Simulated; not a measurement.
Level of theory: DFT PBE, scalar-relativistic, plane waves, PAW. All cells share a 420 eV cutoff and Γ-centred k meshes spaced at most about 0.3 Å⁻¹ (about 0.25 or finer for metals, 2π included). No spin polarisation.

Temperature and zero-point effects are left out.

Two forms of SiP5 were relaxed alike.

A.

Space group P2/m (No. 10). a = 3.538 Å, b = 3.460 Å, c = 7.497 Å, α = 90.00°, β = 91.79°, γ = 90.00°
```tsv
atom	site	symmetry	x	y	z
Si	1a	2/m	0.0000	0.0000	0.0000
P	2n	m	0.5363	0.5000	0.6643
P	2m	m	0.9631	0.0000	0.6728
P	1e	2/m	0.5000	0.5000	0.0000
```

B.

Space group P3m1 (No. 156). a = 3.451 Å, b = 3.451 Å, c = 9.808 Å, α = 90.00°, β = 90.00°, γ = 120.00°
| atom | site | symmetry | x | y | z |
| --- | --- | --- | --- | --- | --- |
| Si | 1a | 3m. | 0.0000 | 0.0000 | 0.2360 |
| P | 1b | 3m. | 0.3333 | 0.6667 | 0.4366 |
| P | 1c | 3m. | 0.6667 | 0.3333 | 0.5571 |
| P | 1c | 3m. | 0.6667 | 0.3333 | 0.1245 |
| P | 1a | 3m. | 0.0000 | 0.0000 | 0.7632 |
| P | 1b | 3m. | 0.3333 | 0.6667 | 0.8827 |

Question: Which form is favoured at zero pressure, and by what margin per atom?

Answer: B is lower, by 24 meV/atom. A has space group P2/m (No. 10), 15.3 Å³/atom and no gap on its mesh; B has space group P3m1 (No. 156), 16.9 Å³/atom and no gap. Counting P atoms around Si (those within 1.25 times the shortest such distance or 1.15 times the sum of covalent radii; a plus sign parts nearer from farther groups), A has Si 6 and B has Si 3+3. A holds P–P chains (shortest 2.30 Å); B holds P–P nets (shortest 2.31 Å). Even the lower one lies +0.03 eV/atom against the reference forms of the elements (uncorrected), so neither is stable at this level. In A, around Si lie 6 P at 2.45–2.47 Å; P on a site of symmetry m has 2 P at 2.30 Å, 2 P at 2.47–2.52 Å and 2 P at 2.67 Å; P on a second site of symmetry m is surrounded by 2 P at 2.30 Å, 1 Si at 2.45 Å and 3 P at 2.61–2.67 Å; 1 more site not described. In B, Si has 3 P at 2.27 Å and 3 P at 2.80 Å; P on its first site has 3 P at 2.32 Å and 3 Si at 2.80 Å; P on its second site is surrounded by 3 P at 2.32 Å; 3 more sites not described. Both come from invented guesses. The lowest form computed isn't among them: it has space group P-3m1 (No. 164), 21.6 Å³/atom and lies 56 meV/atom below the best shown.

The k mesh leaves some 4 meV/atom of noise in the energy of each metallic cell. Weakly bound directions are ill-defined at this level, which has no dispersion term (P3m1), and this can change margins and order among such cells. In P2/m, P3m1 an odd number of electrons in the primitive cell allows no gap without spin; a larger cell or a magnetic state could open one. Cells relaxed within their symmetry can be saddle points. Some types were kept out of the candidates beforehand, so the set may lack a known form.
